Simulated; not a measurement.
A generator proposed this cell of PdPtS₃.

```cif
data_structure
_symmetry_space_group_name_H-M 'P6_3/mmc'
_symmetry_Int_Tables_number 194
_cell_length_a 6.5669
_cell_length_b 6.5669
_cell_length_c 5.3466
_cell_angle_alpha 90.000
_cell_angle_beta 90.000
_cell_angle_gamma 120.000
_cell_volume 199.68
loop_
_atom_site_label
_atom_site_type_symbol
_atom_site_symmetry_multiplicity
_atom_site_Wyckoff_symbol
_atom_site_fract_x
_atom_site_fract_y
_atom_site_fract_z
_atom_site_occupancy
Pd1 Pd 2 d 0.66667 0.33333 0.25000 1
Pt1 Pt 2 a 0.00000 0.00000 0.00000 1
S1 S 6 h 0.82755 0.65510 0.75000 1
```

These are results of an electronic-structure code, DFT PBE, scalar-relativistic, plane waves, PAW, not measurements. Cutoff 420 eV; k points 3×3×4 on the computed 10-atom cell (Γ-centred); Gaussian smearing, width 0.10 eV; no spin polarisation.

The zero of energy is the elements' standard structures at the same level; no fitted shifts are applied.

Question: How far from equilibrium is it?

Answer: The pressure is 0.6 GPa (the mean over three directions, positive in compression), the largest force is 0.81 eV/Å, and the energy is +0.50 eV/atom against the elements. The shortest distance is 2.37 Å.

Question: Is it a good guess?

Answer: A rough one: relaxing gains about 0.28 eV/atom (the start's value is from the coarse mesh, so the gain is rough) in 20 ionic steps and ends at +0.21 eV/atom on the finer mesh. The symmetry stays P6_3/mmc (No. 194). The volume per atom shrinks by 2.3 %, from 20.0 to 19.5 Å³. The shortest distance goes from 2.37 Å (Pt–S) to 2.39 Å (Pt–S). The ratio c/a of the conventional cell changes by a factor of 1.48. Conventional cell: a = 5.723 Å, c = 6.874 Å. Pd has 6 S at 2.86 Å; around Pt lie 6 S at 2.39 Å; around S lie 2 Pt at 2.39 Å, 4 S at 2.84–2.89 Å and 2 Pd at 2.86 Å.

The last run used a 12×12×6 mesh (in the run's order of axes) for its 10-atom cell and Gaussian smearing of 0.10 eV. These runs have no spin–orbit coupling, which can matter for Pt. The reference form of S is held partly by dispersion forces, which this level lacks. The relaxation can't lower the symmetry of the start, and the grade says only how near the guess is to its own end. Symmetry constrained the relaxation, so the result can be a saddle point. Another cell of PdPtS3 relaxed alike, in P-6m2, lies 96 meV/atom lower, so this cell isn't the stable form at this level.

Wall time of the runs, where recorded: PBE single point (3 runs, 10 atoms), 4.6 to 43 s each; PBE cell relaxation (4 runs, 5 to 10 atoms), 36 s to 2.9 min each. They ran on one thread of Arm Neoverse V2. Launch command: `dft run input.yaml --threads 1 --pin off --max-ram 2560MiB --backend cpu --events-out ev --progress --plain --runs-dir out`. The times give a sense of scale, and aren't a controlled comparison. The hosts were shared, so the times are rough. The program was a development build.
